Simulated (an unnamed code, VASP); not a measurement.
# GaP (GaP(110)) in two plane-wave programs

Wanted: the spread between two codes on one cell, functional and k mesh. The structure shown is the end of the VASP relaxation below.

Program: the unnamed code. Level of theory: plane waves, with VASP 6.6.1 beside it; single point at PBE and band structure at PBE. Results are calculated unless marked as measured.

**1. Set-up**

The cell holds 18 atoms: 9 Ga and 9 P. Its edges and angles: a = 3.757 Å, b = 5.313 Å, c = 32.059 Å, α = 90.0°, β = 90.0°, γ = 90.0°. It derives from GaP. As first built, before any earlier steps moved the atoms: 9 layers, strained by -4 % in the plane. Vacuum lies along c.

**2. VASP: relaxation, PBE**

This run makes the geometry at which the two programs are then compared.

Lines of VASP's logs that name or quote its potential files are left out.

Contents of INCAR:

```
SYSTEM = GaP
PREC = Normal
ENCUT = 320
EDIFF = 1E-05
NELM = 120
ISMEAR = 0
SIGMA = 0.03
LREAL = Auto
ALGO = Fast
GGA = PE
NBANDS = 54
LORBIT = 11
LWAVE = .FALSE.
LCHARG = .FALSE.
KPAR = 2
NCORE = 2
IBRION = 2
NSW = 60
ISIF = 2
EDIFFG = -0.03
POTIM = 0.4
MAXMIX = 40
IDIPOL = 3
LDIPOL = .TRUE.
DIPOL = 0.5 0.5 0.5
```

Contents of POSCAR:

```
GaP
1.0
    3.7565409429      0.0000000000      0.0000000000
    0.0000000000      5.3125511491      0.0000000000
    0.0000000000      0.0000000000     32.0594733184
Ga P
9 9
Direct
    0.0000000000      0.0000000000      0.2495362300
    0.5000000000      0.5000000000      0.3121521700
    0.0000000000      0.0000000000      0.3747681100
    0.5000000000      0.5000000000      0.4373840600
    0.0000000000      0.0000000000      0.5000000000
    0.5000000000      0.5000000000      0.5626159400
    0.0000000000      0.0000000000      0.6252318900
    0.5000000000      0.5000000000      0.6878478300
    0.0000000000      0.0000000000      0.7504637700
    0.0000000000      0.7500000000      0.3121521700
    0.5000000000      0.2500000000      0.2495362300
    0.0000000000      0.7500000000      0.4373840600
    0.5000000000      0.2500000000      0.3747681100
    0.0000000000      0.7500000000      0.5626159400
    0.5000000000      0.2500000000      0.5000000000
    0.0000000000      0.7500000000      0.6878478300
    0.5000000000      0.2500000000      0.6252318900
    0.5000000000      0.2500000000      0.7504637700
```

Contents of KPOINTS:

```
Automatic mesh
0
Gamma
6 5 1
0 0 0
```

The projector-augmented-wave data sets are Ga and P (PBE family, release 64).

Launch:

```bash
mpirun -np 4 vasp_std
```

Numbers of over 12 decimals in the logs are rounded to 6 here.

What it wrote:

```text
[banner, memory and clock lines left out]
running    4 mpi-ranks, on    1 nodes
 distrk:  each k-point on    2 cores,    2 groups
 distr:  one band on    2 cores,    1 groups

 POSCAR found type information on POSCAR GaP
 POSCAR found :  2 types and      18 ions
 LDA part: xc-table for (Slater+PW92), standard interpolation
 POSCAR, INCAR and KPOINTS ok, starting setup
 FFT: planning ... GRIDC
 FFT: planning ... GRID_SOFT
 FFT: planning ... GRID
 WAVECAR not read
 entering main loop
       N       E                     dE             d eps       ncg     rms          rms(c)
DAV:   1     0.293923574910E+03    0.29392E+03   -0.19424E+04  1296   0.704E+02
DAV:   2    -0.473979679317E+02   -0.34132E+03   -0.32905E+03  1712   0.158E+02
DAV:   3    -0.802860306715E+02   -0.32888E+02   -0.32447E+02  1552   0.503E+01
DAV:   4    -0.815862193296E+02   -0.13002E+01   -0.12958E+01  1840   0.113E+01
DAV:   5    -0.816227299814E+02   -0.36511E-01   -0.36490E-01  1752   0.185E+00    0.156E+01
RMM:   6    -0.784788334046E+02    0.31439E+01   -0.39991E+00  1296   0.451E+00    0.928E+00
RMM:   7    -0.781015059057E+02    0.37733E+00   -0.48735E+00  1296   0.495E+00    0.273E+00
RMM:   8    -0.779975177220E+02    0.10399E+00   -0.89445E-01  1297   0.252E+00    0.696E-01
RMM:   9    -0.779677102384E+02    0.29807E-01   -0.82745E-02  1326   0.894E-01    0.296E-01
RMM:  10    -0.779699193168E+02   -0.22091E-02   -0.25962E-02  1574   0.415E-01    0.230E-01
RMM:  11    -0.779695610754E+02    0.35824E-03   -0.38198E-03  1304   0.176E-01    0.708E-02
RMM:  12    -0.779700589944E+02   -0.49792E-03   -0.12489E-03  1390   0.101E-01    0.510E-02
RMM:  13    -0.779703918705E+02   -0.33288E-03   -0.33270E-04  1359   0.481E-02    0.216E-02
RMM:  14    -0.779706327745E+02   -0.24090E-03   -0.16784E-04  1194   0.315E-02    0.146E-02
RMM:  15    -0.779707861925E+02   -0.15342E-03   -0.70711E-05  1028   0.183E-02    0.113E-02
RMM:  16    -0.779708750507E+02   -0.88858E-04   -0.31007E-05   948   0.124E-02    0.119E-02
RMM:  17    -0.779709372809E+02   -0.62230E-04   -0.21872E-05   918   0.101E-02    0.655E-03
RMM:  18    -0.779709458150E+02   -0.85341E-05   -0.10787E-05   874   0.598E-03
   1 F= -.77970946E+02 E0= -.77970946E+02  d E =-.779709E+02
[... from here on, the cycles between the ionic steps are left out ...]
   2 F= -.78425564E+02 E0= -.78425564E+02  d E =-.454619E+00
   3 F= -.78647239E+02 E0= -.78647239E+02  d E =-.676293E+00
   9 F= -.79415620E+02 E0= -.79415620E+02  d E =-.305229E-01
  10 F= -.79431027E+02 E0= -.79431027E+02  d E =-.154064E-01
  11 F= -.79432831E+02 E0= -.79432831E+02  d E =-.172110E-01
  12 F= -.79432959E+02 E0= -.79432959E+02  d E =-.173386E-01
  13 F= -.79438244E+02 E0= -.79438244E+02  d E =-.528565E-02
  14 F= -.79438724E+02 E0= -.79438724E+02  d E =-.576506E-02
  15 F= -.79440697E+02 E0= -.79440697E+02  d E =-.197289E-02
  16 F= -.79441439E+02 E0= -.79441439E+02  d E =-.271531E-02
  17 F= -.79442821E+02 E0= -.79442821E+02  d E =-.138222E-02
  18 F= -.79443756E+02 E0= -.79443756E+02  d E =-.231668E-02
  19 F= -.79443878E+02 E0= -.79443878E+02  d E =-.243928E-02
 curvature:  -5.19 expect dE=-0.382E-02 dE for cont linesearch -0.111E-04
 trial: gam= 0.27033 g(F)=  0.736E-03 g(S)=  0.000E+00 ort = 0.959E-04 (trialstep = 0.159E+01)
 search vector abs. value=  0.110E-02
 bond charge predicted
       N       E                     dE             d eps       ncg     rms          rms(c)
DAV:   1    -0.794446696829E+02   -0.79507E-03   -0.23222E-02  1320   0.463E-01    0.821E-02
RMM:   2    -0.794450081276E+02   -0.33844E-03   -0.19900E-03  1297   0.143E-01    0.169E-01
RMM:   3    -0.794447991205E+02    0.20901E-03   -0.39471E-04  1312   0.652E-02    0.651E-02
RMM:   4    -0.794447997600E+02   -0.63954E-06   -0.20834E-04  1314   0.413E-02    0.288E-02
RMM:   5    -0.794448073685E+02   -0.76085E-05   -0.58774E-05  1203   0.248E-02
  20 F= -.79444807E+02 E0= -.79444807E+02  d E =-.928882E-03
 trial-energy change:   -0.000929  1 .order   -0.000886   -0.001209   -0.000563
 step:   2.4460(harm=  2.9703)  dis= 0.00554  next Energy=   -79.444967 (dE=-0.109E-02)
 reached required accuracy - stopping structural energy minimisation
```

Hardware: 4 MPI ranks of AMD EPYC 7R43 (Zen 3), shared host.

Parts of OUTCAR (step 2):

```text
ion  position               nearest neighbor table
   1  0.000  0.000  0.250-  11 2.30  11 2.30  10 2.41
   2  0.500  0.500  0.312-  10 2.30  10 2.30  13 2.41  11 2.41
   3  0.000  0.000  0.375-  13 2.30  13 2.30  10 2.41  12 2.41
   4  0.500  0.500  0.437-  12 2.30  12 2.30  15 2.41  13 2.41
   5  0.000  0.000  0.500-  15 2.30  15 2.30  12 2.41  14 2.41
   6  0.500  0.500  0.563-  14 2.30  14 2.30  15 2.41  17 2.41
   7  0.000  0.000  0.625-  17 2.30  17 2.30  16 2.41  14 2.41
   8  0.500  0.500  0.688-  16 2.30  16 2.30  18 2.41  17 2.41
   9  0.000  0.000  0.750-  18 2.30  18 2.30  16 2.41
  10  0.000  0.750  0.312-   2 2.30   2 2.30   3 2.41   1 2.41
  11  0.500  0.250  0.250-   1 2.30   1 2.30   2 2.41
  12  0.000  0.750  0.437-   4 2.30   4 2.30   5 2.41   3 2.41
  13  0.500  0.250  0.375-   3 2.30   3 2.30   2 2.41   4 2.41
  14  0.000  0.750  0.563-   6 2.30   6 2.30   5 2.41   7 2.41
  15  0.500  0.250  0.500-   5 2.30   5 2.30   6 2.41   4 2.41
  16  0.000  0.750  0.688-   8 2.30   8 2.30   9 2.41   7 2.41
  17  0.500  0.250  0.625-   7 2.30   7 2.30   8 2.41   6 2.41
  18  0.500  0.250  0.750-   9 2.30   9 2.30   8 2.41

  LATTYP: Found a simple orthorhombic cell.
 ALAT       =     3.7565409429
 B/A-ratio  =     1.4142135624
 C/A-ratio  =     8.5343069078

 Subroutine GETGRP returns: Found  4 space group operations
 (whereof  4 operations were pure point group operations)

The static configuration has the point symmetry C_2v.

 Found     12 irreducible k-points:

   k-points           NKPTS =     12   k-points in BZ     NKDIM =     12   number of bands    NBANDS=     54

   dimension x,y,z NGX =    16 NGY =   24 NGZ =  140
   dimension x,y,z NGXF=    32 NGYF=   48 NGZF=  280

   ENCUT  =  320.0 eV  23.52 Ry    4.85 a.u.   5.48  7.75 46.76*2*pi/ulx,y,z

   NELECT =      72.0000    total number of electrons

 k-points in reciprocal lattice and weights: Automatic mesh
   0.00000000  0.00000000  0.00000000       0.033
   0.16666667  0.00000000  0.00000000       0.067
   0.33333333  0.00000000  0.00000000       0.067
   0.50000000  0.00000000  0.00000000       0.033
   0.00000000  0.20000000  0.00000000       0.067
   0.16666667  0.20000000  0.00000000       0.133
   0.33333333  0.20000000  0.00000000       0.133
   0.50000000  0.20000000  0.00000000       0.067
   0.00000000  0.40000000  0.00000000       0.067
   0.16666667  0.40000000  0.00000000       0.133
   0.33333333  0.40000000  0.00000000       0.133
   0.50000000  0.40000000  0.00000000       0.067

 dipolmoment           0.000000      0.000000      0.000000 electrons x Angstroem

 average (electrostatic) potential at core
       1 -17.6175       2 -17.3746       3 -17.3336       4 -17.3526       5 -17.3258
       6 -17.3526       7 -17.3336       8 -17.3746       9 -17.6175      10 -88.3818
      11 -88.0083      12 -88.3054      13 -88.2920      14 -88.3054      15 -88.2958
      16 -88.3818      17 -88.2920      18 -88.0083

 E-fermi :   0.0775

 k-point     1 :       0.0000    0.0000    0.0000
  band No.  band energies     occupation
    ...
     32      -0.8018      2.00000
     33      -0.5195      2.00000
     34      -0.4640      2.00000
     35      -0.2177      2.00000
     36      -0.0964      2.00000
     37       0.9900      0.00000
     38       1.5191      0.00000
     39       1.6565      0.00000
     40       1.8679      0.00000
     41       1.9251      0.00000
    ...

 k-point     2 :       0.1667    0.0000    0.0000
  band No.  band energies     occupation
    ...
     32      -1.4979      2.00000
     33      -1.2847      2.00000
     34      -1.2021      2.00000
     35      -0.8826      2.00000
     36      -0.8743      2.00000
     37       1.1903      0.00000
     38       1.7728      0.00000
     39       1.9609      0.00000
     40       2.5744      0.00000
     41       2.6567      0.00000
    ...

 k-point     3 :       0.3333    0.0000    0.0000
  band No.  band energies     occupation
    ...
     32      -2.1161      2.00000
     33      -1.9419      2.00000
     34      -1.7213      2.00000
     35      -1.4448      2.00000
     36      -1.2240      2.00000
     37       1.1315      0.00000
     38       1.2790      0.00000
     39       1.8136      0.00000
     40       1.8741      0.00000
     41       2.2267      0.00000
    ...

  Total       15.9305010      9.7407671     -0.5440025      0.0000000      0.0000000      0.0000000
  in kB       39.8926038     24.3924884     -1.3622721      0.0000000      0.0000000      0.0000000
  external PRESSURE =      20.9742734 kB  Pullay stress =       0.0000000 kB

  energy-cutoff  :      320.00
  volume of cell :      639.81
      direct lattice vectors                 reciprocal lattice vectors
     3.756540943  0.000000000  0.000000000     0.266202343  0.000000000  0.000000000
     0.000000000  5.312551149  0.000000000     0.000000000  0.188233482  0.000000000
     0.000000000  0.000000000 32.059473318     0.000000000  0.000000000  0.031192028

 POSITION                                       TOTAL-FORCE (eV/Angst)
 -----------------------------------------------------------------------------------
      0.00000      0.29067      8.39110         0.000000      0.019104      0.011947
      1.87827      2.53399      9.88790        -0.000000      0.008147      0.016711
      0.00000      5.22891     12.04493         0.000000     -0.006978     -0.023018
      1.87827      2.56575     13.99788        -0.000000     -0.012565      0.022837
      0.00000      5.23526     16.02974         0.000000     -0.001742      0.000000
      1.87827      2.56575     18.06160        -0.000000     -0.012565     -0.022837
      0.00000      5.22891     20.01454         0.000000     -0.006978      0.023018
      1.87827      2.53399     22.17158        -0.000000      0.008147     -0.016711
      0.00000      0.29067     23.66838         0.000000      0.019104     -0.011947
      0.00000      3.93745     10.03845         0.000000     -0.004928     -0.018605
      1.87827      1.47403      7.72430         0.000000      0.001364      0.016162
      0.00000      3.95457     14.03317        -0.000000     -0.003108     -0.007039
      1.87827      1.31206     11.96764         0.000000      0.001539      0.011748
      0.00000      3.95457     18.02631        -0.000000     -0.003108      0.007039
      1.87827      1.31099     16.02974         0.000000     -0.003410      0.000000
      0.00000      3.93745     22.02102        -0.000000     -0.004928      0.018605
      1.87827      1.31206     20.09184         0.000000      0.001539     -0.011748
      1.87827      1.47403     24.33517         0.000000      0.001364     -0.016162
 -----------------------------------------------------------------------------------
    total drift:                                0.000000      0.081610      0.000009

  FREE ENERGIE OF THE ION-ELECTRON SYSTEM (eV)
  ---------------------------------------------------
  free  energy   TOTEN  =       -79.4448073685 eV

  energy  without entropy=      -79.4448073685  energy(sigma->0) =      -79.44480737

 reached required accuracy - stopping structural energy minimisation

 vacuum level on the upper side and lower side of the slab         4.762         4.762

 total charge
# of ion       s       p       d       tot
------------------------------------------
    1        1.138   1.109   0.137   2.384
    2        1.070   1.252   0.167   2.490
    3        1.076   1.292   0.172   2.540
    4        1.074   1.282   0.171   2.527
    5        1.075   1.300   0.174   2.549
    6        1.074   1.282   0.171   2.527
    7        1.076   1.292   0.172   2.540
    8        1.070   1.252   0.167   2.490
    9        1.138   1.109   0.137   2.384
   10        1.027   1.528   0.000   2.555
   11        1.077   1.426   0.000   2.502
   12        1.023   1.538   0.000   2.561
   13        1.025   1.524   0.000   2.550
   14        1.023   1.538   0.000   2.561
   15        1.024   1.531   0.000   2.555
   16        1.027   1.528   0.000   2.555
   17        1.025   1.524   0.000   2.550
   18        1.077   1.426   0.000   2.502
--------------------------------------------------
tot         19.122  24.733   1.469  45.324

[... 3 further parts left out ...]
```

The gap is read on the k-mesh alone, so it is an upper bound where the band edges lie off the mesh. The data set Ga keeps the semicore shell frozen, which is cheaper and a little less accurate. The run keeps the 4 symmetry operations of its start, so it cannot find a distortion of lower symmetry.

(Continued in part 2 of 3.)

[Lines on the potential files, build, host, timing and source positions are cut from VASP's logs without a mark.]

[Logs are printed without paths, hosts, clocks, repeated set-up lines and the standing remarks that a program may print on its own settings, such as how far it seeks lower states.]

[Hosts, paths, dates, database ids (printed as entryN), source tags and the programs' standing remarks are cut or masked in the printed files.]
